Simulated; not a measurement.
# Preparing CdS (P6_3mc) as a host crystal

Before any defect goes in: CdS (P6_3mc) at rest, and how it screens a charge.

Method: plane-wave PAW DFT, r2SCAN; relaxation of the host's cell and atoms; PAW set soft_1, in the first sound run; inputs show where later runs differ.

## 1. Starting point

It takes space group P6_3mc (No. 186, hexagonal). The conventional cell has a = 4.169 Å, b = 4.169 Å, c = 6.780 Å, α = 90.00°, β = 90.00°, γ = 120.00°. Nearest to Cd lie 4 S at 2.55 Å. S has 4 Cd at 2.55 Å nearest. Farther neighbours and most contacts between anions are not listed.

## 2. Host cell relaxation

Cell and atoms are relaxed together, until forces and stress fall under their thresholds.

File cell/input.yaml:

```yaml
crystal:
  lattice:
    - [4.1688381, 0.0, 0.0]
    - [-2.084419, 3.6103197, 0.0]
    - [0.0, 0.0, 6.7796174]
  atoms:
    - { symbol: Cd, position: [0.66666667, 0.33333333, 0.50022437] }
    - { symbol: Cd, position: [0.33333333, 0.66666667, 0.00022437] }
    - { symbol: S, position: [0.66666667, 0.33333333, 0.87677563] }
    - { symbol: S, position: [0.33333333, 0.66666667, 0.37677563] }
basis:
  ecutwfc: 500
  xc_grid: 2
hamiltonian:
  xc: r2scan
  pseudopotentials: { kind: paw, paw: { folder: soft_1 } }
kpoints:
  mp_grid: { grid: [8, 8, 4] }
scf:
  occupations: { method: fixed }
  max_iter: 100
relax:
  f_tol: 0.005
  max_steps: 60
  cell: {}
output:
  forces: true
  stress: true
checkpoint:
  write: "../cell.run"
  compress: false
  write_wavefunctions: false
  write_every: 100000
```

On the command line:

```bash
> dft run input.yaml --threads 32 --pin off --max-ram 56524MiB --backend cuda --events-out ev --progress --plain --runs-dir out --max-vram 78GiB
```

Numbers of over 12 decimals in the logs are rounded to 6 here.

Output:

```text
Engine: dft, aarch64-unknown-linux-gnu
[...]
Pseudopotential: Cd, paw, valence charge 20, recommended cutoff 500 eV (meta_gga), soft_1/Cd.paw
Pseudopotential: S, paw, valence charge 6, recommended cutoff 500 eV (meta_gga), soft_1/S.paw
Functional definition: r2SCAN
[...]
Crystal: 4 atoms, lattice volume = 102.039 Å³
Basis set: ecut = 500 eV, 2611 PW (Γ), exchange–correlation on 64×64×100 points (8 copies of the dense FFT grid, shifted against one another)
Bands: 32, of which v1, the nominal top of the filled ones, is band 26 counted from 1 (25 counted from 0)
[...]
Space group: P63mc (ITA 186), of the structure as read, at distance tolerance 4.7e-5 Å
k-points: 30 of 256 (time reversal used)
[...]
Functional: x = r2scan, c = r2scan; τ floored in thin density (d = 2e-4 eV/Å³)
[...]
SCF 3 converged in 5 iterations: F = -18351.350688 eV  dr2 = 3.43e-11
relax step   3: F+E_penalty+E_count = -18351.35068849 eV  Δ(F+E_penalty+E_count) = +1.658e-4 eV  max|allowed force component| = 3.065e-3 eV/Å  Δτ_max = 0.0000 Å  P = +0.026 GPa  Ω = 101.615 Å³  stress [...]
basis re-selected at this cell: Δ(F+E_penalty+E_count) = +1.658e-4 eV, ΔP = -0.000 GPa vs the last step (what re-selecting the basis moved, of the pressure what is left beyond the Pulay correction tha [...]
SCF converged after 5 iterations
Free energy (F): -18351.350688 eV
[...]
Fermi energy:    6.310357 eV
--- Per-component energies (eV) ---
[...]
--- Forces (eV/Å), atoms counted from 1 ---
[...]
--- Stress (GPa, compression-positive) ---
        0.022389       0.000000       0.000000
        0.000000       0.022389      -0.000000
        0.000000       0.000000       0.032051
  P = ⅓ Tr σ = 0.0256 GPa (0.256 kbar)
--- Band table (eV; the first three rows and the last of 30) ---
[...]
--- Relaxed structure (2 steps of the walk, 2 accepted, 1 SCFs on fresh bases) ---
[...]
```

Run time: 2.1 s. Hardware: 1 × NVIDIA GB200 with 32 threads of Arm Neoverse V2, shared host; peak memory 1.1 GiB; 7.4 s of CPU time.

Relaxation path:

| step | energy less that of the first step (eV) | largest force component (eV/Å) | pressure (GPa) | volume (Å³) |
| --- | --- | --- | --- | --- |
| 1 | 0.0000 | 0.0064 | -0.22 | 102.04 |
| 2 | -0.0004 | 0.0031 | 0.03 | 101.62 |
| 3* | -0.0003 | 0.0031 | 0.03 | 101.62 |

Relaxation steps marked * repeat the geometry before them on a plane-wave basis chosen anew for their cell, so energy and pressure can jump there.

| conventional cell, symmetrised | before | after | change |
| --- | --- | --- | --- |
| a (Å) | 4.169 | 4.164 | -0.1 % |
| b (Å) | 4.169 | 4.164 | -0.1 % |
| c (Å) | 6.780 | 6.768 | -0.2 % |
| volume (Å³/atom) | 25.51 | 25.40 | -0.4 % |

The relaxed structure:

```xyz
4
Lattice="4.1639 0.0000 0.0000 -2.0819 3.6060 0.0000 0.0000 0.0000 6.7675" Properties=species:S:1:pos:R:3 pbc="T T T"
Cd    2.0819    1.2020    3.3845
Cd    0.0000    2.4040    0.0007
S     2.0819    1.2020    5.9344
S     0.0000    2.4040    2.5506
```

This step gave:

```yaml
pressure: 0.02561 GPa
```

The cell shrank by 0.4 % in volume.

## 3. Dielectric tensors of the host

The response to a uniform electric field gives the electronic dielectric tensor.

This step: plane-wave PAW DFPT, PBEsol; dielectric tensors, Born charges and zone-centre modes of the host; PAW set soft_1.

File eps/input.yaml:

```yaml
crystal:
  lattice:
    - [4.163892714, -2.88e-08, 0.0]
    - [-2.081946332, 3.6060368833, 0.0]
    - [0.0, 0.0, 6.7675079654]
  atoms:
    - { symbol: Cd, position: [0.6666666667, 0.3333333333, 0.5001052249] }
    - { symbol: Cd, position: [0.3333333333, 0.6666666667, 0.0001052249] }
    - { symbol: S, position: [0.6666666667, 0.3333333333, 0.8768947751] }
    - { symbol: S, position: [0.3333333333, 0.6666666667, 0.3768947751] }
basis:
  ecutwfc: 420
hamiltonian:
  xc: pbesol
  pseudopotentials: { kind: paw, paw: { folder: soft_1 }, xc_functional: pbe }
kpoints:
  mp_grid: { grid: [7, 7, 4] }
scf:
  occupations: { method: fixed }
  max_iter: 100
phonons:
  method: dfpt
  dielectric: true
  rigid_motions: translations
```

Output:

```text
[...]
Crystal: 4 atoms, lattice volume = 101.615 Å³
Basis set: ecut = 420 eV, 1985 PW (Γ), exchange–correlation on 60×60×96 points (8 copies of the dense FFT grid, shifted against one another)
Bands: 32, of which v1, the nominal top of the filled ones, is band 26 counted from 1 (25 counted from 0)
[...]
k-points: 60 of 196 (irreducible under 2 space group operations, time reversal used)
[...]
SCF iter   1: F=—  HF=-18140.677790 eV  |F-HF|=—  |Δ(HF+E_count)|=         —  Δρ=2.53e-2  dr2=4.98e-1  ethr=3.10e-3  ⟨swp⟩=4.9  Hψ=6750  notcnv=0  defer=238
[...]
k-points: 90
[...]
SCF iter   3: F=—  HF=-18140.552348 eV  |F-HF|=—  |Δ(HF+E_count)|=   1.65e-6  Δρ=1.68e-5  dr2=1.75e-7  ethr=4.23e-9
SCF iter   4: F=-18140.552349 eV  HF=-18140.552349 eV  |F-HF|=3.61e-8  |Δ(HF+E_count)|=   4.79e-8  Δρ=4.27e-6  dr2=3.57e-8  ethr=3.36e-10
SCF 1 converged in 4 iterations: F = -18140.552349 eV  dr2 = 3.57e-8
[...]
WARN: field response: ε∞ stands inside a basis, on 10×10×6 points; the force constants stand on the 7×7×4 k-mesh, whose period is 8.95 times the interband length at k = (0.0000, 0.0000, 0.0000), direc [...]
SCF converged after 10 iterations
Free energy (F): -18140.570082 eV
[...]
Fermi energy:    6.468996 eV
[...]
--- Band table (eV; the first three rows and the last of 60) ---
[...]
--- Phonons (Γ-DFPT): 4 representative perturbations + reference (Σ response iterations 22) ---
  k mesh reduced under 2 symmetry operations, with k and −k counted as one. Each operation leaves every solved perturbation unchanged. A smaller set is not considered because the run solves the response to a homogeneous field
  ASR residual: 3.106e-5 → 0.000e0 eV/Å²; symmetrization residual: 1.298e-6 eV/Å²
  ASR residual per site (eV/Å²): 6.27e-6 6.27e-6 3.11e-5 3.11e-5
  Γ frequencies (cm⁻¹): 0.00 0.00 0.00 44.57 44.57 129.67 216.93 224.47 224.47 236.52 236.52 283.76
  ε∞ (high-frequency dielectric tensor):
        6.285733    -0.000000     0.000000
        0.000000     6.285733    -0.000000
        0.000000    -0.000000     6.378705
  ε⁰ (static dielectric tensor: ions relaxed, cell fixed):
        9.816362    -0.000000     0.000000
        0.000000     9.816362    -0.000000
        0.000000    -0.000000    10.488063
  ε⁰ − ε∞ (ionic part):
        3.530628    -0.000000     0.000000
       -0.000000     3.530628    -0.000000
        0.000000    -0.000000     4.109357
  softest optical mode at Γ: 44.57 cm⁻¹; the repairs (sum rule, projections) moved no ω² at Γ by more than (0.63 cm⁻¹)²
  Born effective charges Z* (e; rows j = field, columns β = displacement):
    site 0:
         2.14057   -0.00000    0.00000
        -0.00000    2.14057   -0.00000
         0.00000   -0.00000    2.23177
    site 1:
         2.14057   -0.00000    0.00000
        -0.00000    2.14057   -0.00000
         0.00000   -0.00000    2.23177
    site 2:
        -2.14057    0.00000   -0.00000
         0.00000   -2.14057    0.00000
        -0.00000    0.00000   -2.23177
    site 3:
        -2.14057    0.00000   -0.00000
         0.00000   -2.14057    0.00000
        -0.00000    0.00000   -2.23177
  Z* charge neutrality: 7.053e-3 e pre-enforcement
  solved inside a basis spanned on kpoints, on 10×10×6 k-points transformed towards the longest dipole: ε∞ is read to err by 2.5e-2, Z* by 2.4e-2 e (field_mesh: kpoints solves on kpoints); Z* is corrected for what the basis lacks
  optical modes at Γ without the LO–TO term, one row a degenerate level:
      ω (cm⁻¹)  modes    IR ((D/Å)²/amu)
         44.57      2             0.0000
        129.67      1             0.0000
        216.93      1             9.2129
        224.47      2            16.9507
        236.52      2             0.0000
        283.76      1             0.0000
  optical modes at Γ + LO–TO along q̂ = [1.0000, 0.0000, 0.0000]:
      ω (cm⁻¹)  modes    IR ((D/Å)²/amu)
         44.57      2             0.0000
        129.67      1             0.0000
        216.93      1             9.2129
        224.47      1             8.4753
        236.52      2             0.0000
        280.51      1             8.4753
        283.76      1             0.0000
  optical modes at Γ + LO–TO along q̂ = [0.0000, 1.0000, 0.0000]:
      ω (cm⁻¹)  modes    IR ((D/Å)²/amu)
         44.57      2             0.0000
        129.67      1             0.0000
        216.93      1             9.2129
        224.47      1             8.4753
        236.52      2             0.0000
        280.51      1             8.4753
        283.76      1             0.0000
  optical modes at Γ + LO–TO along q̂ = [0.0000, 0.0000, 1.0000]:
      ω (cm⁻¹)  modes    IR ((D/Å)²/amu)
         44.57      2             0.0000
        129.67      1             0.0000
        224.47      2            16.9507
        236.52      2             0.0000
        278.16      1             9.2129
        283.76      1             0.0000
[...]
```

Run time: 10 s. Hardware: 1 × NVIDIA GB200 with 32 threads; peak memory 2.4 GiB.

Electronic dielectric tensor:

```
6.29 0.00 0.00
0.00 6.29 0.00
0.00 0.00 6.38
```

Static dielectric tensor:

```
 9.82  0.00  0.00
 0.00  9.82  0.00
 0.00  0.00 10.49
```

The principal values of the electronic dielectric tensor are 6.29, 6.29 and 6.38. The principal values of the static dielectric tensor are 9.82, 9.82 and 10.49.

## 4. Primitive cell on a dense mesh

A dense mesh gives the host's converged energy, against which the supercell's sampling is tested.

This step: plane-wave PAW DFT, r2SCAN; single point of the host's primitive cell on a dense mesh; PAW set soft_1.

File dense/input.yaml:

```yaml
crystal:
  lattice:
    - [4.163892714, -2.88e-08, 0.0]
    - [-2.081946332, 3.6060368833, 0.0]
    - [0.0, 0.0, 6.7675079654]
  atoms:
    - { symbol: Cd, position: [0.6666666667, 0.3333333333, 0.5001052249] }
    - { symbol: Cd, position: [0.3333333333, 0.6666666667, 0.0001052249] }
    - { symbol: S, position: [0.6666666667, 0.3333333333, 0.8768947751] }
    - { symbol: S, position: [0.3333333333, 0.6666666667, 0.3768947751] }
basis:
  ecutwfc: 500
  xc_grid: 2
hamiltonian:
  xc: r2scan
  pseudopotentials: { kind: paw, paw: { folder: soft_1 } }
kpoints:
  mp_grid: { grid: [8, 8, 4] }
scf:
  occupations: { method: fermi_dirac, width: 0.01 }
  max_iter: 80
```

Output:

```text
[...]
Crystal: 4 atoms, lattice volume = 101.615 Å³
Basis set: ecut = 500 eV, 2575 PW (Γ), exchange–correlation on 64×64×100 points (8 copies of the dense FFT grid, shifted against one another)
Bands: 30, of which v1, the nominal top of the filled ones, is band 26 counted from 1 (25 counted from 0)
[...]
k-points: 30 of 256 (time reversal used)
[...]
SCF iter   2: F=—  HF=-18351.301007 eV  |F-HF|=—  |Δ(HF+E_count)|=   2.54e-2  Δρ=1.59e-2  dr2=2.04e-1  dr2_τ=1.80e-2  ethr=1.50e-3  ⟨swp⟩=3.0  Hψ=1802  notcnv=0
[...]
SCF iter   7: F=—  HF=-18351.350688 eV  |F-HF|=—  |Δ(HF+E_count)|=   2.62e-6  Δρ=1.28e-5  dr2=1.67e-7  dr2_τ=2.93e-9  ethr=6.27e-9  ⟨swp⟩=2.0  Hψ=1438  notcnv=0
SCF iter   8: F=-18351.350688 eV  HF=-18351.350688 eV  |F-HF|=1.94e-9  |Δ(HF+E_count)|=   9.48e-8  Δρ=3.19e-6  dr2=9.50e-9  dr2_τ=3.13e-10  ethr=1.95e-10  ⟨swp⟩=3.0  Hψ=2150  notcnv=0
SCF 1 converged in 8 iterations: F = -18351.350688 eV  dr2 = 9.50e-9
[...]
SCF converged after 8 iterations
Free energy (F): -18351.350688 eV
[...]
Fermi energy:    7.127708 eV
[...]
```

The job ended after 1.1 s (1 × NVIDIA GB200 with 32 threads; peak memory 1 GiB).

## 5. Self-consistent run

This step: plane-wave PAW DFT, r2SCAN; single point of the defect-free supercell, a test of its k-points; PAW set soft_1.

System of this step: CdS (P6_3mc). The cell holds 72 atoms: 36 Cd and 36 S. Its edges and angles: a = 12.492 Å, b = 12.492 Å, c = 13.535 Å, α = 90.0°, β = 90.0°, γ = 120.0°.

File pristine.sampling/input.yaml:

```yaml
crystal:
  lattice:
    - [12.4916781419, -8.65e-08, 0.0]
    - [-6.245838996, 10.81811065, 0.0]
    - [0.0, 0.0, 13.5350159308]
  atoms:
    - { symbol: Cd, position: [0.2222222222, 0.1111111111, 0.2500526124] }
    - { symbol: Cd, position: [0.1111111111, 0.2222222222, 5.26124e-05] }
    - { symbol: S, position: [0.2222222222, 0.1111111111, 0.4384473876] }
    - { symbol: S, position: [0.1111111111, 0.2222222222, 0.1884473876] }
    - { symbol: Cd, position: [0.2222222222, 0.1111111111, 0.7500526124] }
    - { symbol: Cd, position: [0.1111111111, 0.2222222222, 0.5000526124] }
    - { symbol: S, position: [0.2222222222, 0.1111111111, 0.9384473876] }
    - { symbol: S, position: [0.1111111111, 0.2222222222, 0.6884473876] }
    - { symbol: Cd, position: [0.2222222222, 0.4444444444, 0.2500526124] }
    - { symbol: Cd, position: [0.1111111111, 0.5555555556, 5.26124e-05] }
    - { symbol: S, position: [0.2222222222, 0.4444444444, 0.4384473876] }
    - { symbol: S, position: [0.1111111111, 0.5555555556, 0.1884473876] }
    - { symbol: Cd, position: [0.2222222222, 0.4444444444, 0.7500526124] }
    - { symbol: Cd, position: [0.1111111111, 0.5555555556, 0.5000526124] }
    - { symbol: S, position: [0.2222222222, 0.4444444444, 0.9384473876] }
    - { symbol: S, position: [0.1111111111, 0.5555555556, 0.6884473876] }
    - { symbol: Cd, position: [0.2222222222, 0.7777777778, 0.2500526124] }
    - { symbol: Cd, position: [0.1111111111, 0.8888888889, 5.26124e-05] }
    - { symbol: S, position: [0.2222222222, 0.7777777778, 0.4384473876] }
    - { symbol: S, position: [0.1111111111, 0.8888888889, 0.1884473876] }
    - { symbol: Cd, position: [0.2222222222, 0.7777777778, 0.7500526124] }
    - { symbol: Cd, position: [0.1111111111, 0.8888888889, 0.5000526124] }
    - { symbol: S, position: [0.2222222222, 0.7777777778, 0.9384473876] }
    - { symbol: S, position: [0.1111111111, 0.8888888889, 0.6884473876] }
    - { symbol: Cd, position: [0.5555555556, 0.1111111111, 0.2500526124] }
    - { symbol: Cd, position: [0.4444444444, 0.2222222222, 5.26124e-05] }
    - { symbol: S, position: [0.5555555556, 0.1111111111, 0.4384473876] }
    - { symbol: S, position: [0.4444444444, 0.2222222222, 0.1884473876] }
    - { symbol: Cd, position: [0.5555555556, 0.1111111111, 0.7500526124] }
    - { symbol: Cd, position: [0.4444444444, 0.2222222222, 0.5000526124] }
    - { symbol: S, position: [0.5555555556, 0.1111111111, 0.9384473876] }
    - { symbol: S, position: [0.4444444444, 0.2222222222, 0.6884473876] }
    - { symbol: Cd, position: [0.5555555556, 0.4444444444, 0.2500526124] }
    - { symbol: Cd, position: [0.4444444444, 0.5555555556, 5.26124e-05] }
    - { symbol: S, position: [0.5555555556, 0.4444444444, 0.4384473876] }
    - { symbol: S, position: [0.4444444444, 0.5555555556, 0.1884473876] }
    - { symbol: Cd, position: [0.5555555556, 0.4444444444, 0.7500526124] }
    - { symbol: Cd, position: [0.4444444444, 0.5555555556, 0.5000526124] }
    - { symbol: S, position: [0.5555555556, 0.4444444444, 0.9384473876] }
    - { symbol: S, position: [0.4444444444, 0.5555555556, 0.6884473876] }
    - { symbol: Cd, position: [0.5555555556, 0.7777777778, 0.2500526124] }
    - { symbol: Cd, position: [0.4444444444, 0.8888888889, 5.26124e-05] }
    - { symbol: S, position: [0.5555555556, 0.7777777778, 0.4384473876] }
    - { symbol: S, position: [0.4444444444, 0.8888888889, 0.1884473876] }
    - { symbol: Cd, position: [0.5555555556, 0.7777777778, 0.7500526124] }
    - { symbol: Cd, position: [0.4444444444, 0.8888888889, 0.5000526124] }
    - { symbol: S, position: [0.5555555556, 0.7777777778, 0.9384473876] }
    - { symbol: S, position: [0.4444444444, 0.8888888889, 0.6884473876] }
    - { symbol: Cd, position: [0.8888888889, 0.1111111111, 0.2500526124] }
    - { symbol: Cd, position: [0.7777777778, 0.2222222222, 5.26124e-05] }
    - { symbol: S, position: [0.8888888889, 0.1111111111, 0.4384473876] }
    - { symbol: S, position: [0.7777777778, 0.2222222222, 0.1884473876] }
    - { symbol: Cd, position: [0.8888888889, 0.1111111111, 0.7500526124] }
    - { symbol: Cd, position: [0.7777777778, 0.2222222222, 0.5000526124] }
    - { symbol: S, position: [0.8888888889, 0.1111111111, 0.9384473876] }
    - { symbol: S, position: [0.7777777778, 0.2222222222, 0.6884473876] }
    - { symbol: Cd, position: [0.8888888889, 0.4444444444, 0.2500526124] }
    - { symbol: Cd, position: [0.7777777778, 0.5555555556, 5.26124e-05] }
    - { symbol: S, position: [0.8888888889, 0.4444444444, 0.4384473876] }
    - { symbol: S, position: [0.7777777778, 0.5555555556, 0.1884473876] }
    - { symbol: Cd, position: [0.8888888889, 0.4444444444, 0.7500526124] }
    - { symbol: Cd, position: [0.7777777778, 0.5555555556, 0.5000526124] }
    - { symbol: S, position: [0.8888888889, 0.4444444444, 0.9384473876] }
    - { symbol: S, position: [0.7777777778, 0.5555555556, 0.6884473876] }
    - { symbol: Cd, position: [0.8888888889, 0.7777777778, 0.2500526124] }
    - { symbol: Cd, position: [0.7777777778, 0.8888888889, 5.26124e-05] }
    - { symbol: S, position: [0.8888888889, 0.7777777778, 0.4384473876] }
    - { symbol: S, position: [0.7777777778, 0.8888888889, 0.1884473876] }
    - { symbol: Cd, position: [0.8888888889, 0.7777777778, 0.7500526124] }
    - { symbol: Cd, position: [0.7777777778, 0.8888888889, 0.5000526124] }
    - { symbol: S, position: [0.8888888889, 0.7777777778, 0.9384473876] }
    - { symbol: S, position: [0.7777777778, 0.8888888889, 0.6884473876] }
basis:
  ecutwfc: 500
  xc_grid: 2
hamiltonian:
  xc: r2scan
  pseudopotentials: { kind: paw, paw: { folder: soft_1 } }
kpoints:
  mp_grid: { grid: [1, 1, 1], shift: [0.25, 0.25, 0.25] }
scf:
  occupations: { method: fermi_dirac, width: 0.01 }
  max_iter: 80
```

Output:

```text
[...]
Crystal: 72 atoms, lattice volume = 1829.073 Å³
Basis set: ecut = 500 eV, 46549 PW (Γ), exchange–correlation on 192×192×200 points (8 copies of the dense FFT grid, shifted against one another)
Bands: 540, of which v1, the nominal top of the filled ones, is band 468 counted from 1 (467 counted from 0)
[...]
k-points: 1
[...]
SCF iter   2: F=—  HF=-330324.219632 eV  |F-HF|=—  |Δ(HF+E_count)|=   3.92e-1  Δρ=1.58e-2  dr2=3.59e0  dr2_τ=3.21e-1  ethr=1.46e-3  ⟨swp⟩=4.0  Hψ=1120  notcnv=0
[...]
SCF iter   7: F=—  HF=-330325.102040 eV  |F-HF|=—  |Δ(HF+E_count)|=   1.39e-2  Δρ=9.76e-6  dr2=2.22e-6  dr2_τ=7.27e-8  ethr=5.23e-9  ⟨swp⟩=2.0  Hψ=796  notcnv=0  defer=68
SCF iter   8: F=-330325.102042 eV  HF=-330325.102042 eV  |F-HF|=2.91e-8  |Δ(HF+E_count)|=   1.57e-6  Δρ=2.30e-6  dr2=1.04e-7  dr2_τ=5.17e-9  ethr=1.07e-10  ⟨swp⟩=3.0  Hψ=1299  notcnv=0
SCF 1 converged in 8 iterations: F = -330325.102042 eV  dr2 = 1.04e-7
[...]
SCF converged after 8 iterations
Free energy (F): -330325.102042 eV
[...]
Fermi energy:    7.547525 eV
[...]
```

Run time: 1.8 s. Hardware: 1 × NVIDIA GB200 with 32 threads; peak memory 1.5 GiB.

Numbers from this step:

- energy over dense mesh: -0.01097 eV/atom

(Part 1 of 2 ends here.)

[Logs are printed without paths, hosts, clocks, repeated set-up lines and the standing remarks that a program may print on its own settings, such as how far it seeks lower states.]

[Hosts, paths, dates, database ids (printed as entryN), source tags and the programs' standing remarks are cut or masked in the printed files.]

[Runs of the host that timed out are not shown.]

[For some hosts the program warned that the k-mesh of the response run may be too coarse for force constants and the static dielectric constant; such warnings are not always shown.]
